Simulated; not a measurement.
# YGe2Pd2 (element-swapped structure): how the settings move a relaxation, part 2 of 2

Question: which choices in the input matter for YGe2Pd2 (element-swapped structure)?

Reference level DFT PBE, plane waves, PAW, scalar-relativistic, no spin polarisation. The steps go on from the part before.

## 6. Changing settings: mp_grid.grid [4, 4, 4], occupations.method methfessel_paxton, occupations.width 0.15

File input.yaml:

```yaml
crystal:
  lattice:
    - [0.0, 4.223405, 0.0]
    - [4.223405, 0.0, 0.0]
    - [2.111703, 2.111703, -4.867305]
  atoms:
    - { symbol: "Y", position: [0.0, 0.0, 0.0] }
    - { symbol: Pd, position: [0.75, 0.25, 0.5] }
    - { symbol: Pd, position: [0.25, 0.75, 0.5] }
    - { symbol: Ge, position: [0.376, 0.376, 0.248] }
    - { symbol: Ge, position: [0.624, 0.624, 0.752] }
  symmetry: { tolerance: 0.0003 }
kpoints:
  mp_grid: { grid: [4, 4, 4], shift: [0, 0, 0] }
magnetization:
  spin_polarized: false
scf:
  occupations: { method: methfessel_paxton, width: 0.15 }
hamiltonian:
  pseudopotentials: { kind: paw }
  xc: pbe
basis:
  ecutwfc: 420
output:
  forces: true
  stress: true
  eigenvalues: true
  write_density: true
  write_potential: true
  elf: true
  volumetric_format: npy
relax:
  max_steps: 40
  cell: {}
```

Run with:

```bash
$ dft run input.yaml --threads 1 --pin off --max-ram 2560MiB --backend cpu --events-out ev --progress --plain --runs-dir out
```

The program printed:

```text
Warning: RAYON_NUM_THREADS=1 ignored (pool sized by the plan → 1); use --threads N
The last accepted step is kept in <dir> (removed where the run ends without a failure and the disk answers)
Engine: dft, x86_64-unknown-linux-gnu
Pseudopotentials: kind: paw
Pseudopotential: Y, paw, valence charge 11, recommended cutoff 420 eV (normal), Y.paw
Pseudopotential: Pd, paw, valence charge 18, recommended cutoff 420 eV (normal), Pd.paw
Pseudopotential: Ge, paw, valence charge 14, recommended cutoff 420 eV (normal), Ge.paw
Functional definition: PBE
  parameter kappa = 0.804
  parameter beta = 0.06672455060314922
  exchange = pbe_x(kappa = kappa, mu = beta*pi^2/3)
  correlation = pbe_c(beta = beta)
Crystal: 5 atoms, lattice volume = 86.819 Å³
Basis set: ecut = 420 eV, 1677 PW (Γ), exchange–correlation on 60×60×80 points (8 copies of the dense FFT grid, shifted against one another)
Bands: 45, of which v1, the nominal top of the filled ones, is band 38 counted from 1 (37 counted from 0)
Symmetry: 16 space group operations
Space group: I4/mmm (ITA 139), of the structure as read, at distance tolerance 1.3e-3 Å
k-points: 13 of 64
Non-local potential: Y, projectors of the file, l = 0: 3, l = 1: 2, l = 2: 2, l = 3: 1
Non-local potential: Pd, projectors of the file, l = 0: 2, l = 1: 2, l = 2: 2, l = 3: 1
Non-local potential: Ge, projectors of the file, l = 0: 2, l = 1: 2, l = 2: 3, l = 3: 1
PAW form: soft (Blöchl's): semilocal exchange-correlation on the pseudo side does not see the compensation charge
PAW one-centre angular grid: Y, 590 points (default); XC on 64 Gauss nodes
PAW one-centre angular grid: Pd, 590 points (default); XC on 64 Gauss nodes
PAW one-centre angular grid: Ge, 590 points (default); XC on 64 Gauss nodes
Initial density: superposition of atomic densities (neutral atoms: chi_scale 0, normalization atom), corrected by the library's trained network
Initial wavefunctions: pseudopotential atomic-orbital guess
Functional: x = pbe(κ = 0.804, μ = 0.2195149727645171), c = pbe(β = 0.06672455060314922)
SCF iter   1: F=—  HF=-26387.956786 eV  |F-HF|=—  |Δ(HF+E_count)|=         —  Δρ=3.20e-3  dr2=2.00e-2  ethr=1.77e-3  ⟨swp⟩=5.5  Hψ=2066  notcnv=0
preconditioner: auto → Resta (q_TF=auto, 2.663 Å⁻¹)  ε∞=4.3  [insulator: Δε(μ)=0.151 eV  Ē_g=16.453 eV  σ=0.150 eV  W_gap=0.63  n_scr=32 (ndim 8)  ℏωp=30.1 eV  f_vac=0.000  D(μ)=4.87/eV (n_scr^D=36)  ε∞_Penn≈4.3]
SCF iter   2: F=—  HF=-26387.954364 eV  |F-HF|=—  |Δ(HF+E_count)|=   2.42e-3  S|Δr|=    0.00e0  Δρ=1.66e-3  dr2=5.30e-3  ethr=2.67e-5  ⟨swp⟩=1.5  Hψ=695  notcnv=0
SCF iter   3: F=—  HF=-26387.953400 eV  |F-HF|=—  |Δ(HF+E_count)|=   9.64e-4  S|Δr|=    0.00e0  Δρ=2.69e-4  dr2=5.91e-5  ethr=7.07e-6  ⟨swp⟩=2.0  Hψ=754  notcnv=0
SCF iter   4: F=—  HF=-26387.953416 eV  |F-HF|=—  |Δ(HF+E_count)|=   1.60e-5  S|Δr|=    0.00e0  Δρ=1.00e-4  dr2=7.37e-6  ethr=7.88e-8  ⟨swp⟩=2.0  Hψ=933  notcnv=0
SCF iter   5: F=—  HF=-26387.953413 eV  |F-HF|=—  |Δ(HF+E_count)|=   3.11e-6  S|Δr|=    0.00e0  Δρ=2.84e-5  dr2=4.88e-7  ethr=9.83e-9  ⟨swp⟩=2.0  Hψ=934  notcnv=0
SCF iter   6: F=-26387.953413 eV  HF=-26387.953413 eV  |F-HF|=1.00e-8  |Δ(HF+E_count)|=   1.45e-7  S|Δr|=    0.00e0  Δρ=1.19e-5  dr2=7.77e-8  ethr=1.33e-10  ⟨swp⟩=11.0  Hψ=3813  notcnv=0
SCF 1 converged in 6 iterations: F = -26387.953413 eV  dr2 = 7.77e-8
relax step   1: F+E_penalty+E_count = -26387.95341275 eV  Δ(F+E_penalty+E_count) = +0.000e0 eV  max|allowed force component| = 9.279e-1 eV/Å  Δτ_max = 0.0000 Å  P = +10.405 GPa  Ω = 86.819 Å³  (6 SCF iters, dr2 threshold 1.00e-7 eV, accepted)
Crystal: 5 atoms, lattice volume = 94.275 Å³
Basis set: ecut = 420 eV, 1841 PW (Γ), exchange–correlation on 60×60×80 points (8 copies of the dense FFT grid, shifted against one another)
Initial density: handed on by an earlier stage of this run
Initial wavefunctions: those handed on with the density
iter 1 solved again at ethr=1.18e-3 eV; its pass at ethr=3.10e-3 eV (dr2=8.82e-1 eV) is discarded
SCF iter   1: F=—  HF=-26388.350759 eV  |F-HF|=—  |Δ(HF+E_count)|=         —  Δρ=1.96e-2  dr2=8.93e-1  ethr=1.18e-3  ⟨swp⟩=1.0  Hψ=2511  notcnv=0
preconditioner: auto → Kerker (q_TF=auto, 2.626 Å⁻¹)  [metal: Δε(μ)=0.087 eV  Ē_g=16.181 eV  σ=0.150 eV  W_gap=0.46  n_scr=32 (ndim 8)  ℏωp=28.9 eV  f_vac=0.000  D(μ)=7.30/eV (n_scr^D=78)]
SCF iter   2: F=—  HF=-26388.220852 eV  |F-HF|=—  |Δ(HF+E_count)|=   1.30e-1  S|Δr|=    0.00e0  Δρ=7.81e-3  dr2=7.15e-2  ethr=1.18e-3  ⟨swp⟩=2.0  Hψ=809  notcnv=0
SCF iter   3: F=—  HF=-26388.209506 eV  |F-HF|=—  |Δ(HF+E_count)|=   1.13e-2  S|Δr|=    0.00e0  Δρ=3.88e-3  dr2=3.25e-2  ethr=9.54e-5  ⟨swp⟩=1.0  Hψ=689  notcnv=0  defer=2
SCF iter   4: F=—  HF=-26388.201928 eV  |F-HF|=—  |Δ(HF+E_count)|=   7.58e-3  S|Δr|=    0.00e0  Δρ=6.97e-4  dr2=5.50e-4  ethr=4.33e-5  ⟨swp⟩=2.0  Hψ=738  notcnv=0  defer=2
SCF iter   5: F=—  HF=-26388.201896 eV  |F-HF|=—  |Δ(HF+E_count)|=   3.22e-5  S|Δr|=    0.00e0  Δρ=2.64e-4  dr2=6.85e-5  ethr=7.33e-7  ⟨swp⟩=2.0  Hψ=935  notcnv=0  defer=2
SCF iter   6: F=—  HF=-26388.201881 eV  |F-HF|=—  |Δ(HF+E_count)|=   1.50e-5  S|Δr|=    0.00e0  Δρ=1.02e-4  dr2=1.48e-5  ethr=9.13e-8  ⟨swp⟩=2.0  Hψ=935  notcnv=0  defer=2
SCF iter   7: F=—  HF=-26388.201880 eV  |F-HF|=—  |Δ(HF+E_count)|=   6.31e-7  S|Δr|=    0.00e0  Δρ=2.81e-5  dr2=6.04e-7  ethr=1.98e-8  ⟨swp⟩=2.0  Hψ=798  notcnv=0  defer=2
SCF iter   8: F=-26388.201880 eV  HF=-26388.201880 eV  |F-HF|=2.41e-8  |Δ(HF+E_count)|=   3.55e-8  S|Δr|=    0.00e0  Δρ=7.77e-6  dr2=8.69e-8  ethr=6.67e-10  ⟨swp⟩=12.0  Hψ=3731  notcnv=0
SCF 2 converged in 8 iterations: F = -26388.201880 eV  dr2 = 8.69e-8
relax step   2: F+E_penalty+E_count = -26388.20188033 eV  Δ(F+E_penalty+E_count) = -2.485e-1 eV  max|allowed force component| = 3.435e-1 eV/Å  Δτ_max = 0.0319 Å  P = -1.347 GPa  Ω = 94.275 Å³  energy of the carried Pulay correction = -2.247e-3 eV  (8 SCF iters, dr2 threshold 5.00e-7 eV, accepted)
Crystal: 5 atoms, lattice volume = 93.357 Å³
Basis set: ecut = 420 eV, 1797 PW (Γ), exchange–correlation on 60×60×80 points (8 copies of the dense FFT grid, shifted against one another)
iter 1 solved again at ethr=4.11e-5 eV; its pass at ethr=3.10e-3 eV (dr2=3.08e-2 eV) is discarded
SCF iter   1: F=—  HF=-26388.262904 eV  |F-HF|=—  |Δ(HF+E_count)|=         —  Δρ=5.18e-3  dr2=3.05e-2  ethr=4.11e-5  ⟨swp⟩=1.0  Hψ=2695  notcnv=0
preconditioner: auto → Resta (q_TF=auto, 2.631 Å⁻¹)  ε∞=4.3  [insulator: Δε(μ)=0.110 eV  Ē_g=16.046 eV  σ=0.150 eV  W_gap=0.56  n_scr=32 (ndim 8)  ℏωp=29.0 eV  f_vac=0.000  D(μ)=4.06/eV (n_scr^D=32)  ε∞_Penn≈4.3]
SCF iter   2: F=—  HF=-26388.259204 eV  |F-HF|=—  |Δ(HF+E_count)|=   3.70e-3  S|Δr|=    0.00e0  Δρ=2.54e-3  dr2=7.18e-3  ethr=4.06e-5  ⟨swp⟩=1.2  Hψ=588  notcnv=0
preconditioner: auto → Kerker (q_TF=auto, 2.631 Å⁻¹)  [metal: Δε(μ)=0.094 eV  Ē_g=16.057 eV  σ=0.150 eV  W_gap=0.48  n_scr=32 (ndim 8)  ℏωp=29.0 eV  f_vac=0.000  D(μ)=4.26/eV (n_scr^D=32)]
SCF iter   3: F=—  HF=-26388.258140 eV  |F-HF|=—  |Δ(HF+E_count)|=   1.06e-3  S|Δr|=    0.00e0  Δρ=3.62e-4  dr2=1.83e-4  ethr=9.58e-6  ⟨swp⟩=2.1  Hψ=731  notcnv=0
SCF iter   4: F=—  HF=-26388.258175 eV  |F-HF|=—  |Δ(HF+E_count)|=   3.47e-5  S|Δr|=    0.00e0  Δρ=1.08e-4  dr2=9.37e-6  ethr=2.44e-7  ⟨swp⟩=2.1  Hψ=769  notcnv=0
SCF iter   5: F=—  HF=-26388.258174 eV  |F-HF|=—  |Δ(HF+E_count)|=   6.37e-7  S|Δr|=    0.00e0  Δρ=2.78e-5  dr2=6.97e-7  ethr=1.25e-8  ⟨swp⟩=2.0  Hψ=956  notcnv=0
SCF iter   6: F=-26388.258174 eV  HF=-26388.258174 eV  |F-HF|=2.48e-7  |Δ(HF+E_count)|=   2.17e-7  S|Δr|=    0.00e0  Δρ=1.46e-5  dr2=1.50e-7  ethr=6.67e-10  ⟨swp⟩=9.6  Hψ=3838  notcnv=0
SCF 3 converged in 6 iterations: F = -26388.258174 eV  dr2 = 1.50e-7
  Residual-converged pass: ⟨swp⟩=1.1  Hψ=638  notcnv=0  max |occ|·‖R‖ = 7.0e-9 eV (tolerance 1.0e-8 eV)  dr2=1.50e-7  dr2_onsite=2.34e-7  max |Δocc| = 4.5e-11
relax step   3: F+E_penalty+E_count = -26388.25817371 eV  Δ(F+E_penalty+E_count) = -5.629e-2 eV  max|allowed force component| = 8.343e-2 eV/Å  Δτ_max = 0.0381 Å  P = -1.012 GPa  Ω = 93.357 Å³  energy of the carried Pulay correction = -1.981e-3 eV  (6 SCF iters, dr2 threshold 5.00e-7 eV, accepted)
[... 11 lines left out ...]
relax step   4: F+E_penalty+E_count = -26388.26168397 eV  Δ(F+E_penalty+E_count) = -3.510e-3 eV  max|allowed force component| = 1.333e-1 eV/Å  Δτ_max = 0.0239 Å  P = +0.068 GPa  Ω = 92.098 Å³  energy of the carried Pulay correction = -1.611e-3 eV  (5 SCF iters, dr2 threshold 5.00e-7 eV, accepted)
[... 10 lines left out ...]
relax step   5: F+E_penalty+E_count = -26388.26632591 eV  Δ(F+E_penalty+E_count) = -4.642e-3 eV  max|allowed force component| = 2.644e-3 eV/Å  Δτ_max = 0.0128 Å  P = +0.165 GPa  Ω = 92.230 Å³  energy of the carried Pulay correction = -1.650e-3 eV  (5 SCF iters, dr2 threshold 5.00e-7 eV, accepted)
[... 8 lines left out ...]
relax step   6: F+E_penalty+E_count = -26388.26673709 eV  Δ(F+E_penalty+E_count) = -4.112e-4 eV  max|allowed force component| = 7.496e-3 eV/Å  Δτ_max = 0.0012 Å  P = +0.020 GPa  Ω = 92.309 Å³  energy of the carried Pulay correction = -1.673e-3 eV  (4 SCF iters, dr2 threshold 5.00e-7 eV, accepted)
[... 12 lines left out ...]
relax step   7: F+E_penalty+E_count = -26388.26990970 eV  Δ(F+E_penalty+E_count) = -3.173e-3 eV  max|allowed force component| = 8.485e-3 eV/Å  Δτ_max = 0.0000 Å  P = +0.075 GPa  Ω = 92.309 Å³  stress off target by 1.40e-1 GPa  SCF on the basis re-selected at this cell (its energy is not comparable with the rows above)  (7 SCF iters)
[... 9 lines left out ...]
relax step   8: F+E_penalty+E_count = -26388.26993326 eV  Δ(F+E_penalty+E_count) = -2.356e-5 eV  max|allowed force component| = 3.116e-4 eV/Å  Δτ_max = 0.0006 Å  P = +0.003 GPa  Ω = 92.355 Å³  energy of the carried Pulay correction = -1.243e-5 eV  (4 SCF iters, dr2 threshold 4.93e-8 eV, accepted)
iter 1 solved again at ethr=1.31e-8 eV; its pass at ethr=3.10e-3 eV (dr2=9.85e-6 eV) is discarded
SCF iter   1: F=—  HF=-26388.269778 eV  |F-HF|=—  |Δ(HF+E_count)|=         —  Δρ=1.78e-4  dr2=6.17e-7  ethr=1.31e-8  ⟨swp⟩=3.7  Hψ=3539  notcnv=0
preconditioner: auto → Resta (q_TF=auto, 2.635 Å⁻¹)  ε∞=4.3  [insulator: Δε(μ)=0.128 eV  Ē_g=16.117 eV  σ=0.150 eV  W_gap=0.65  n_scr=32 (ndim 8)  ℏωp=29.2 eV  f_vac=0.000  D(μ)=4.07/eV (n_scr^D=32)  ε∞_Penn≈4.3]
SCF iter   2: F=—  HF=-26388.269920 eV  |F-HF|=—  |Δ(HF+E_count)|=   1.42e-4  S|Δr|=    0.00e0  Δρ=9.02e-5  dr2=1.58e-7  ethr=8.23e-10  ⟨swp⟩=1.1  Hψ=586  notcnv=0
SCF iter   3: F=—  HF=-26388.269956 eV  |F-HF|=—  |Δ(HF+E_count)|=   3.63e-5  S|Δr|=    0.00e0  Δρ=1.00e-6  dr2=4.56e-10  ethr=2.11e-10  ⟨swp⟩=2.0  Hψ=703  notcnv=0
SCF iter   4: F=—  HF=-26388.269956 eV  |F-HF|=—  |Δ(HF+E_count)|=  8.00e-11  S|Δr|=    0.00e0  Δρ=3.62e-7  dr2=9.38e-11  ethr=1.00e-12  ⟨swp⟩=6.2  Hψ=2661  notcnv=0
SCF iter   5: F=-26388.269956 eV  HF=-26388.269956 eV  |F-HF|=7.28e-12  |Δ(HF+E_count)|=  5.09e-11  S|Δr|=    0.00e0  Δρ=1.49e-7  dr2=1.49e-11  ethr=1.00e-12  ⟨swp⟩=5.0  Hψ=2238  notcnv=0
SCF 9 converged in 5 iterations: F = -26388.269956 eV  dr2 = 1.49e-11
relax step   9: F+E_penalty+E_count = -26388.26995625 eV  Δ(F+E_penalty+E_count) = -2.300e-5 eV  max|allowed force component| = 3.099e-4 eV/Å  Δτ_max = 0.0000 Å  P = +0.002 GPa  Ω = 92.355 Å³  stress off target by 4.54e-3 GPa  SCF on the basis re-selected at this cell (its energy is not comparable with the rows above)  (5 SCF iters)
basis re-selected at this cell: Δ(F+E_penalty+E_count) = -2.300e-5 eV, ΔP = -0.001 GPa vs the last step (what re-selecting the basis moved, of the pressure what is left beyond the Pulay correction that the steps carried, after the strain that the cell walked since its last selection, with what the two solves' SCF thresholds leave and, on support functions, any second-order correction that the steps lacked; it is no measure of the basis error at this ecutwfc). This SCF's stress stands 4.54e-3 GPa from its target on what of the cell is left free (relax.cell.stress_tol is 5.00e-2 GPa) and its largest allowed force component is 3.10e-4 eV/Å (relax.f_tol is 1.00e-2 eV/Å): within both
SCF converged after 5 iterations
Stability not checked: this state was not tested for a lower state beside it, because cold or Methfessel-Paxton smearing, or corrected tetrahedra, fill the levels in a way that the test cannot read (fill_not_monotonic; see scf.lower_state_search)
Free energy (F): -26388.269956 eV
Harris-Foulkes:  -26388.269956 eV  (|F-HF|=7.28e-12)
Internal energy: -26388.262773 eV  (E = F + TS)
E sigma→0 (E₀):  -26388.268160 eV
Entropy (-TS):   -0.007183 eV (-1.437 meV/atom)
Fermi energy:    14.490138 eV
--- Per-component energies (eV) ---
  E_band       = -689.527546
  E_kinetic    = 1557.372822
  E_local      = -9902.049680  (includes V_loc(G=0)·N_el)
  E_nonlocal   = 1320.897998
  E_hartree    = 4215.053161
  E_xc         = -664.370035
  E_vxc        = -755.191850  (∫ρ·V_xc dr)
  E_paw        = -14367.151273  (= ΣΔE_a)
  E_vpaw       = -1340.664173  (= ΣTr[D̂ρ^β])
  E_aug_tail   = 0.000990  (compensation charges beyond the density's cutoff)
  E_ewald      = -8548.016756
  E_smearing   = -0.007183  (= −TS)
  E_closure    = 0.000000  (closes the sum)
  Σ components = -26388.269956   (vs F -26388.269956, Δ=0.00e0)
--- Forces (eV/Å), atoms counted from 1 ---
  atom   1  Y      0.00000000     0.00000000     0.00000000
  atom   2  Pd    -0.00000000     0.00000000    -0.00000000
  atom   3  Pd     0.00000000    -0.00000000     0.00000000
  atom   4  Ge     0.00000000     0.00000000    -0.00030990
  atom   5  Ge    -0.00000000    -0.00000000     0.00030990
  max |Σ_I F_I| component: 1.73e-18 eV/Å
--- Stress (GPa, compression-positive) ---
        0.001177       0.000000      -0.000000
        0.000000       0.001177      -0.000000
       -0.000000      -0.000000       0.004540
  P = ⅓ Tr σ = 0.0023 GPa (0.023 kbar)
--- Band table (eV; the first three rows and the last of 13) ---
  k-point 0: bands = ["-70.2919", "-70.2785", "-36.0692", "-36.0692", "-36.0441", "-36.0251", "-35.9784", "-35.9784", "-28.4055", "-10.0401", "-9.9517", "-9.9517", "-9.8704", "-9.8642", "-9.8610", "-9.8509", "-9.8509", "-9.8482", "-9.7977", "-8.4025", "-8.3495", "-8.3495", "3.3925", "6.4833", "8.5532", "9.8755", "9.8755", "10.0164", "10.9324", "11.6037", "11.6037", "11.8495", "12.1013", "12.4643", "13.3300", "13.6476", "13.6476", "14.2735", "16.0424", "16.0424", "16.9978", "17.2937", "17.9802", "19.4831", "19.4831"]
  k-point 1: bands = ["-70.2919", "-70.2785", "-36.0692", "-36.0692", "-36.0442", "-36.0251", "-35.9784", "-35.9784", "-28.4054", "-10.0403", "-9.9518", "-9.9518", "-9.8726", "-9.8629", "-9.8588", "-9.8508", "-9.8508", "-9.8495", "-9.7970", "-8.4068", "-8.3492", "-8.3492", "3.6671", "5.8430", "8.8184", "9.8921", "9.8921", "10.0238", "10.6070", "11.5045", "11.5045", "11.5804", "12.4645", "12.9841", "13.3300", "13.5756", "13.5756", "14.7713", "16.6648", "16.6648", "16.9333", "17.4203", "18.0801", "19.1657", "19.1657"]
  k-point 2: bands = ["-70.2919", "-70.2785", "-36.0692", "-36.0692", "-36.0442", "-36.0251", "-35.9784", "-35.9784", "-28.4052", "-10.0404", "-9.9519", "-9.9519", "-9.8742", "-9.8613", "-9.8572", "-9.8511", "-9.8507", "-9.8507", "-9.7963", "-8.4111", "-8.3489", "-8.3489", "4.1266", "5.1326", "8.8741", "9.9150", "9.9150", "10.0312", "10.4910", "11.3718", "11.3828", "11.3828", "12.4647", "13.3300", "13.5975", "13.5975", "14.2837", "15.2216", "16.8704", "16.9955", "17.1169", "17.1169", "17.5043", "18.3768", "19.7326"]
  k-point 12: bands = ["-70.2852", "-70.2852", "-36.0798", "-36.0798", "-36.0343", "-36.0343", "-35.9700", "-35.9700", "-28.3997", "-10.0384", "-9.9572", "-9.9572", "-9.8676", "-9.8634", "-9.8565", "-9.8556", "-9.8534", "-9.8534", "-9.7918", "-8.4099", "-8.4099", "-8.3854", "4.5231", "6.7146", "9.2613", "9.2613", "10.6075", "10.8193", "10.8193", "11.0270", "11.1519", "11.1519", "12.0473", "12.0585", "12.1029", "12.6815", "12.6815", "14.0810", "14.0810", "16.3878", "18.0368", "18.3791", "18.6053", "19.2922", "19.2922"]
--- Relaxed structure (7 steps of the walk, 7 accepted, 2 SCFs on fresh bases) ---
  F+E_penalty+E_count = -26388.26995625 eV   max|allowed force component| = 3.099e-4 eV/Å   (the final SCF, on the basis selected at the relaxed cell)
  cell:  # Å, volume = 92.3551 Å³
    - [-5.522297045381926e-15, 4.187033253543032, 2.1505911674123085e-7]
    - [4.187033253543032, -5.522297058257061e-15, 2.150591167221781e-7]
    - [2.0935168973540126, 2.0935168973540126, -5.268029996620464]
  atoms:
    - { symbol: Y, position: [-1.4256132963494395e-19, -1.4256134922057742e-19, 2.8512262551482246e-19] }
    - { symbol: Pd, position: [0.7499999999999998, 0.2499999999999999, 0.49999999999999994] }
    - { symbol: Pd, position: [0.2499999999999999, 0.7499999999999998, 0.49999999999999994] }
    - { symbol: Ge, position: [0.3845156411221139, 0.3845156411221139, 0.23096871775577205] }
    - { symbol: Ge, position: [0.615484358877886, 0.615484358877886, 0.7690312822442279] }
```

Wall time 14 s (1 thread of an x86-64 CPU, shared host); peak memory 0.45 GiB.

Changing the k-point mesh and smearing moves the energy by +14.8 meV/atom (σ→0 values), and the final volume goes from 92.94 to 92.36 Å³. More than one kind of setting changed, and this run alone doesn't tell their shares apart. These settings are too coarse to quote as the system's properties.

## 7. Side by side

This closing draws on all 2 parts.

| run | ending | energy change | pressure (GPa) | gap (eV) | force (eV/Å) | cycles | time |
| --- | --- | --- | --- | --- | --- | --- | --- |
| reference | converged | 0 | 0.0 | 0.00 | 0.00 | 54 | 16 s |
| 1: occupations.method tetrahedron, width left out | converged | -1.6 meV/atom (σ→0) | 0.0 | 0.00 | 0.01 | 68 | 15 s |
| 2: lower_state_search standard, f_tol 0.005, max_displacement 0.3 | converged | 0.0 meV/atom | 0.0 | 0.00 | 0.00 | 61 | 18 s |
| 3: symmetry.detect false, hubbard.sites [{species: Y, l: d, u_eff: 2.0}], hubbard.double_counting fll, tolerance left out | converged | +315.2 meV/atom (U changed: no physical gain or loss) | 0.0 | 0.00 | 0.00 | 46 | 77 s |
| 4: mp_grid.grid [4, 4, 4], occupations.method methfessel_paxton, occupations.width 0.15 | converged | +14.8 meV/atom (σ→0) | 0.0 | 0.00 | 0.00 | 50 | 14 s |

A changed U is a change of model: its shifts are not errors of convergence. Of the variants the dearest is «symmetry.detect false, hubbard.sites [{species: Y, l: d, u_eff: 2.0}], hubbard.double_counting fll, tolerance left out» (77 s), the cheapest «mp_grid.grid [4, 4, 4], occupations.method methfessel_paxton, occupations.width 0.15» (14 s), on a shared host.

Caveats on the reference run: it is run without spin, though an odd electron count or open d shells could carry moments; its mesh is coarse for a cell with so small a gap or none.
